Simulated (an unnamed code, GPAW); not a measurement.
## A script for Ga2AsP (PBE in single-zeta orbitals)

These are simulated results from GPAW 26.7.0, not measurements. The cell was built from a prototype and was relaxed with r2SCAN in plane waves (unnamed code). It may be hypothetical. All runs are without spin polarisation.

The symmetry is P-4m2 (No. 115, tetragonal); a = 3.931 Å, c = 5.553 Å in the conventional setting, 21.46 Å³ an atom. P is surrounded by 4 Ga at 2.38 Å; Ga is surrounded by 2 P at 2.38 Å and 2 As at 2.43 Å; As is surrounded by 4 Ga at 2.43 Å.

The basis is minimal: single zeta, one radial function for each shell that the log's basis lists. It describes the filled bands fairly and the empty ones poorly.

run.py reads:

```python
import json
from ase import Atoms
from gpaw import GPAW, PW, FermiDirac

atoms = Atoms(['P', 'Ga', 'As', 'Ga'],
              cell=[[3.931328, 0.0, 0.0], [0.0, 3.931328, 0.0], [0.0, 0.0, 5.553181]],
              scaled_positions=[[-0.0, 0.0, -0.0], [-0.0, 0.5, 0.758525], [0.5, 0.5, 0.5], [0.5, 0.0, 0.241475]],
              pbc=True)
calc = GPAW(mode='lcao', basis='sz(dzp)', h=0.2, xc='PBE', kpts={'size': (4, 4, 4), 'gamma': True},
            occupations=FermiDirac(0.02), maxiter=100, legacy_gpaw=True, txt='gpaw.txt')
atoms.calc = calc
res = {'energy': atoms.get_potential_energy(force_consistent=True)}
res['electrons'] = calc.get_number_of_electrons()
res['k'] = calc.get_ibz_k_points().tolist()
res['levels'] = [calc.get_eigenvalues(kpt=i).tolist() for i in range(len(res['k']))]
points = [[0.0, 0.0, 0.0], [0.0, 0.5, 0.0], [0.5, 0.5, 0.0], [0.0, 0.0, 0.5], [0.0, 0.5, 0.5], [0.5, 0.5, 0.5]]
bands = calc.fixed_density(kpts=points, symmetry='off', txt='bands.txt')
res['points'] = [bands.get_eigenvalues(kpt=i).tolist() for i in range(len(points))]
json.dump(res, open('results.json', 'w'))
print('free energy (eV):', round(res['energy'], 5))
```

Command: `python run.py`.

The log gpaw.txt, trimmed of paths, versions and times, then the last line on the terminal. An iter line gives the energy in eV and the logarithms of the changes of orbitals (plane waves alone) and density (c: converged):

```
___ ___ ___ _ _ _
 |   |   |_  | | | |

 | | | | | . | | | |

 |__ |  _|___|_____|  26.7.0
 |___|_|

Input parameters:
  basis: sz(dzp)
  h: 0.2
  kpts: {gamma: True,
         size: (4, 4, 4)}
  maxiter: 100
  mode: lcao
  occupations: {fixmagmom: False,
                name: fermi-dirac,
                width: 0.02}
  xc: PBE

System changes: positions, numbers, cell, pbc, initial_charges, initial_magmoms

Initialize ...

species:
  P:
    name:    Phosphorus
    Z:       15.0
    valence: 5
    core:    10
    charge:  0.0  # [|e|]
    compensation charges:
      type: gauss
      rc: 0.30  # [Å]
      lmax: 2
    cutoffs:
      filter: 1.69  # [Å]
      core: 1.81  # [Å]
    projectors
    | kind |    occ | energy [eV] | rcut [Å] |

    |------|--------|-------------|----------|

    |   3s |  2.000 |     -13.968 |    0.953 |

    |   3p |  3.000 |      -5.506 |    0.953 |

    |    s |        |      13.244 |    0.953 |

    |    p |        |      21.705 |    0.953 |

    |    d |        |       0.000 |    0.953 |

    LCAO basis set for P:
      Name: sz(dzp)
      Number of radial functions: 2
      Number of spherical harmonics: 4
        l=0, rc=6.0938 Bohr: 3s-sz confined orbital
        l=1, rc=7.7031 Bohr: 3p-sz confined orbital
      Number of RI-basis functions 0

  Ga:
    name:    Gallium
    Z:       31.0
    valence: 3
    core:    28
    charge:  0.0  # [|e|]
    compensation charges:
      type: gauss
      rc: 0.37  # [Å]
      lmax: 2
    cutoffs:
      filter: 2.06  # [Å]
      core: 4.17  # [Å]
    projectors
    | kind |    occ | energy [eV] | rcut [Å] |

    |------|--------|-------------|----------|

    |   4s |  2.000 |      -8.945 |    1.164 |

    |   4p |  1.000 |      -2.580 |    1.164 |

    |    s |        |      18.266 |    1.164 |

    |    p |        |      24.631 |    1.164 |

    |    d |        |       0.000 |    1.164 |

    LCAO basis set for Ga:
      Name: sz(dzp)
      Number of radial functions: 2
      Number of spherical harmonics: 4
        l=0, rc=7.2656 Bohr: 4s-sz confined orbital
        l=1, rc=10.3438 Bohr: 4p-sz confined orbital
      Number of RI-basis functions 0

  As:
    name:    Arsenic
    Z:       33.0
    valence: 5
    core:    28
    charge:  0.0  # [|e|]
    compensation charges:
      type: gauss
      rc: 0.33  # [Å]
      lmax: 2
    cutoffs:
      filter: 1.87  # [Å]
      core: 2.96  # [Å]
    projectors
    | kind |    occ | energy [eV] | rcut [Å] |

    |------|--------|-------------|----------|

    |   4s |  2.000 |     -14.487 |    1.058 |

    |   4p |  3.000 |      -5.196 |    1.058 |

    |    s |        |      12.725 |    1.058 |

    |    p |        |      22.016 |    1.058 |

    |    d |        |       0.000 |    1.058 |

    LCAO basis set for As:
      Name: sz(dzp)
      Number of radial functions: 2
      Number of spherical harmonics: 4
        l=0, rc=6.1250 Bohr: 4s-sz confined orbital
        l=1, rc=7.9531 Bohr: 4p-sz confined orbital
      Number of RI-basis functions 0

Reference energy: -176575.230317  # eV

Spin-paired calculation

Convergence criteria:
 Maximum [total energy] change in last 3 cyles: 0.0005 eV / valence electron
 Maximum integral of absolute [dens]ity change: 0.0001 electrons / valence electron
 Maximum integral of absolute [eigenst]ate change: 4e-08 eV^2 / valence electron
 Maximum number of scf [iter]ations: 100
 (Square brackets indicate name in SCF output, whereas a 'c' in
 the SCF output indicates the quantity has converged.)

Symmetries present (total): 8

  ( 1  0  0)  ( 1  0  0)  ( 0  1  0)  ( 0  1  0)  ( 0 -1  0)  ( 0 -1  0)
  ( 0  1  0)  ( 0 -1  0)  ( 1  0  0)  (-1  0  0)  ( 1  0  0)  (-1  0  0)
  ( 0  0  1)  ( 0  0  1)  ( 0  0 -1)  ( 0  0 -1)  ( 0  0 -1)  ( 0  0 -1)

  (-1  0  0)  (-1  0  0)
  ( 0  1  0)  ( 0 -1  0)
  ( 0  0  1)  ( 0  0  1)

64 k-points: 4 x 4 x 4 Monkhorst-Pack grid + [1/8,1/8,1/8]
18 k-points in the irreducible part of the Brillouin zone
       k-points in crystal coordinates                weights
   0:     0.00000000    0.00000000    0.00000000          1/64
   1:     0.00000000    0.00000000    0.25000000          2/64
   2:     0.00000000    0.00000000    0.50000000          1/64
   3:     0.25000000    0.00000000    0.00000000          4/64
   4:     0.25000000    0.00000000    0.25000000          8/64
   5:     0.25000000    0.00000000    0.50000000          4/64
   6:     0.25000000    0.25000000    0.00000000          4/64
   7:     0.25000000    0.25000000    0.25000000          8/64
   8:     0.25000000    0.25000000    0.50000000          4/64
   9:     0.50000000    0.00000000    0.00000000          2/64
          ...
  17:     0.50000000    0.50000000    0.50000000          1/64

Wave functions: LCAO
  Diagonalizer: Serial LAPACK
  Atomic Correction: dense with blas
  Data-type: complex

Occupation numbers: Fermi-Dirac:
  width: 0.0200  # eV

Eigensolver
   LCAO using direct dense diagonalizer

Densities:
  Coarse grid: 20*20*28 grid
  Fine grid: 40*40*56 grid
  Total Charge: 0.000000

Density mixing:
  Method: separate
  Backend: msr1
  Linear mixing parameter: 0.05
  old densities: 10
  Width of damping distribution: 1.1
  Damping of long wavelength oscillations: 20

Hamiltonian:
  XC and Coulomb potentials evaluated on a 40*40*56 grid
  Using the PBE Exchange-Correlation functional
  Interpolation: tri-quintic (5. degree polynomial)
  Poisson solver: FastPoissonSolver using
    Stencil: 6*3+1=19 point O(h^6) finite-difference Laplacian
    FFT axes: [np.int64(0), np.int64(1), np.int64(2)]
    FST axes: []

XC parameters: PBE with 2 nearest neighbor stencil

Total number of cores used: 1

Number of atoms: 4
Number of atomic orbitals: 16
Number of bands in calculation: 14
Number of valence electrons: 16
Bands to converge: occupied

... initialized

Initializing position-dependent things.

Density initialized from atomic densities
   .---------.
  /|         |

 * |         |

 |Ga         |

 | |         |

 | |   As    |

 | |         |

 | .--Ga-----.
 |/         /
 P---------*
Positions:
   0 P      0.000000    0.000000    0.000000    ( 0.0000,  0.0000,  0.0000)
   1 Ga     0.000000    1.965664    4.212227    ( 0.0000,  0.0000,  0.0000)
   2 As     1.965664    1.965664    2.776591    ( 0.0000,  0.0000,  0.0000)
   3 Ga     1.965664    0.000000    1.340954    ( 0.0000,  0.0000,  0.0000)

Unit cell:
           periodic     x           y           z      points  spacing
  1. axis:    yes    3.931328    0.000000    0.000000    20     0.1966
  2. axis:    yes    0.000000    3.931328    0.000000    20     0.1966
  3. axis:    yes    0.000000    0.000000    5.553181    28     0.1983

  Lengths:   3.931328   3.931328   5.553181
  Angles:   90.000000  90.000000  90.000000

Effective grid spacing dv^(1/3) = 0.1972

iter:   1   -15.716038        c
iter:   2   -15.686499        c -0.94
iter:   3   -15.551148        c -0.97
iter:   4   -15.548269        c -1.80
iter:   5   -15.547933c       c -2.34
iter:   6   -15.547927c       c -3.36
iter:   7   -15.547926c       c -3.72
iter:   8   -15.547926c       c -4.74c

Converged after 8 iterations.

Energy contributions relative to reference atoms: (reference = -176575.230317)

Kinetic:        +35.217754
Potential:      -30.262397
External:        +0.000000
XC:             -20.625471
Entropy (-ST):   -0.000000
Local:           +0.122188
SIC:             +0.000000
--------------------------
Free energy:    -15.547926
Extrapolated:   -15.547926

Showing only first 2 kpts
 Kpt  Band  Eigenvalues  Occupancy
  0     6      4.76463    2.00000
  0     7      4.76463    2.00000
  0     8      5.83514    0.00000
  0     9      7.43590    0.00000

  1     6      4.13492    2.00000
  1     7      4.13492    2.00000
  1     8      7.16994    0.00000
  1     9      7.54676    0.00000

Fermi level: 5.34589

Gap: 1.071 eV
Transition (v -> c):
  (s=0, k=0, n=7, [0.00, 0.00, 0.00]) -> (s=0, k=0, n=8, [0.00, 0.00, 0.00])
No difference between direct/indirect transitions

free energy (eV): -15.54793
```

The gap in the log is over the mesh alone; results.json adds the listed points. PBE in single-zeta orbitals gives a gap of 1.07 eV. On the same cell, plane-wave PBE (unnamed code, 6×6×6 k points and the special points) gives a gap of 1.08 eV and r2SCAN a gap of 1.56 eV; on shared hosts these took about 11 and 24 core-seconds on the 4-atom cell. Semilocal gaps usually lie below measured ones.

The runs are scalar-relativistic, without spin-orbit coupling.
